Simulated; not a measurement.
Theory: DFT PBE, scalar-relativistic, plane waves, PAW. All cells share a 420 eV cutoff and Γ-centred k meshes spaced at most about 0.3 Å⁻¹ (about 0.25 or finer for metals, 2π included). No spin polarisation in the final relaxations.

Temperature and zero-point effects are left out.

Two relaxed structures of SbO5:

A.

```xyz
6
Lattice="3.7652 0.0000 0.0000 -1.8826 3.2608 0.0000 0.0000 0.0000 5.8528" Properties=species:S:1:pos:R:3 pbc="T T T"
Sb    0.0000    0.0000    0.0000
O    -0.9413    1.6304    2.9264
O     0.9413    1.6304    2.9264
O     0.0000    2.1738    0.0000
O     1.8826    0.0000    2.9264
O     1.8826    1.0869    0.0000
```

B.

```xyz
6
Lattice="0.0000 3.0934 3.0934 3.0934 0.0000 3.0934 3.0934 3.0934 0.0000" Properties=species:S:1:pos:R:3 pbc="T T T"
Sb    0.0000    0.0000    0.0000
O     1.5467    1.5467    1.5467
O     3.8730    2.3137    2.3137
O     3.8730    3.8730    3.8730
O     2.3137    3.8730    2.3137
O     2.3137    2.3137    3.8730
```

Task: Which would you expect to be lower, and how large is the difference?

Result: A is lower, by 0.43 eV/atom. A has space group P6/mmm (No. 191), 12.0 Å³/atom and no gap on its mesh; B has space group F-43m (No. 216), 9.9 Å³/atom and no gap. Counting O atoms around Sb (those within 1.25 times the shortest such distance or 1.15 times the sum of covalent radii; the shortest distance is added where it is long for a bond), A has Sb 6 and B has Sb 16 from 2.6 Å. Even the lower one lies +0.82 eV/atom against the reference forms of the elements (uncorrected), so neither is stable at this level. In A, around Sb lie 6 O at 2.17 Å; O on a site of symmetry mmm is surrounded by 4 O at 1.88 Å (long contacts); O on a site of symmetry -6m2 has 3 Sb at 2.17 Å and 3 O at 2.17 Å. In B, Sb has 16 O at 2.56–2.68 Å; around O on a site of symmetry -43m lie 12 O at 2.57 Å and 4 Sb at 2.68 Å; around O on a site of symmetry 3m lie 6 O at 2.17–2.21 Å, 3 Sb at 2.56 Å and 3 O at 2.57 Å. Both come from invented guesses. A third cell relaxed alike, in P6/mmm, lies 0.69 eV/atom below the lower of the two.

No dispersion correction is applied, so the spacing and binding between layers, chains or molecules are poorly described (P6/mmm), and this can change margins and order among such cells. These runs have no spin–orbit coupling, which can matter for Sb. In P6/mmm, F-43m an odd number of electrons in the primitive cell allows no gap without spin; a larger cell or a magnetic state could open one. A magnetic state wasn't ruled out in cells without spin, among them P6/mmm, F-43m. Cells relaxed within their symmetry can be saddle points.

Cost: 3 of the runs behind this (PBE cell relaxation; inputs of 6 atoms) took 36 s to 1.8 min of wall time each, on one thread of Arm Neoverse V1. Launch command: `dft run input.yaml --threads 1 --pin off --max-ram 2560MiB --backend cpu --events-out ev --progress --plain --runs-dir out`. The hosts were shared with other jobs. The program was a development build.
